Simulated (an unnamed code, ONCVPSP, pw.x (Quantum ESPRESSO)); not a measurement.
carbon: does the ONCV potential hold in the solid?

C (Z = 6), optimised norm-conserving Vanderbilt (ONCV), made with ONCVPSP 4.0.1.1 (patched build) (PBE, scalar-relativistic). Core [He], reference 2s2 2p1.75 (charge +0.25). Waves: 2s: rc 1.15 bohr, ncon 3, nbas 8, qcut 6 1/bohr, 2 projectors, debl 0.2 Ha; 2p: rc 3.10 bohr, ncon 4, nbas 8, qcut 3.9 1/bohr, 2 projectors, debl 1.2 Ha. Local part: polynomial inside 0.85 bohr (lpopt 4, dvloc0 3 Ha). Core correction: Teter function, fcfact 5.75, rcfact 1.4.

In the s channel the program set the typed energies aside and used -0.605, 0.250 Ha.

Atomic tests: cutoffs needed: 16 Ha and 65 Ha (the cutoffs (Ha) at which the residual kinetic energy of the hardest occupied pseudo-wave falls to 1 and 0.1 mHa per electron); ghost test: no bound ghost flagged; no localised positive-energy state flagged; largest excitation error: +3048 meV (all-electron minus pseudo) for 2s1 2p0, out of 4 test configurations.

Crystal test: fcc C in pw.x 7.5, no spin, 18³ k-points, Fermi–Dirac smearing 0.01 Ry, cutoffs 155/620 Ry. The reference is all-electron LAPW (unnamed code) with the same functional, mesh and smearing; V0 and B0 come from Birch–Murnaghan fits to the pressures at five volumes. Errors are pseudo minus all-electron; Δ is the rms difference of the E(V) curves that follow from these fits, minima aligned, over ±6 % about the mean V0. Mesh and smearing are coarse, so the numbers serve the comparison and aren't converged zero-temperature values; the lattice is a test structure that the element need not adopt.

```csv
V (Å³/atom),P all-electron (GPa),P pseudo (GPa)
7.083,5.44,-27.91
7.270,1.19,-26.56
7.456,-2.58,-25.51
7.642,-5.94,-24.72
7.829,-8.92,-24.14
```

All-electron: a0 = 3.083 Å (V0 = 7.33 Å³/atom), B0 = 151.8 GPa.

Pseudopotential: mean pressure error (GPa): -23.60. The pressure does not cross zero within the volumes sampled, so no fit is given. The largest radius (3.10 bohr) exceeds half the bond length (2.07 bohr), so the spheres overlap, which is one possible source of error among others. This is a poor potential for the solid. The pseudo pressure rises with volume over the whole range, a mechanical instability.

Question: At the middle volume, how do free energy and pressure move when the wave cutoff is lowered (ecutrho kept at four times it)?

Answer:

```
cutoff (Ry)  shift of F (meV/atom)  shift of P (GPa)
         70                   +4.3             -0.16
         93                   +3.0             -0.02
        124                   +0.4             -0.03
```

The run at the middle volume (195 k-points, 6 iterations) took about 31 s on one core of a shared host (Intel(R) Xeon(R) Platinum 8259CL CPU @ 2.50GHz, 96 threads, 755 GiB, load 18).
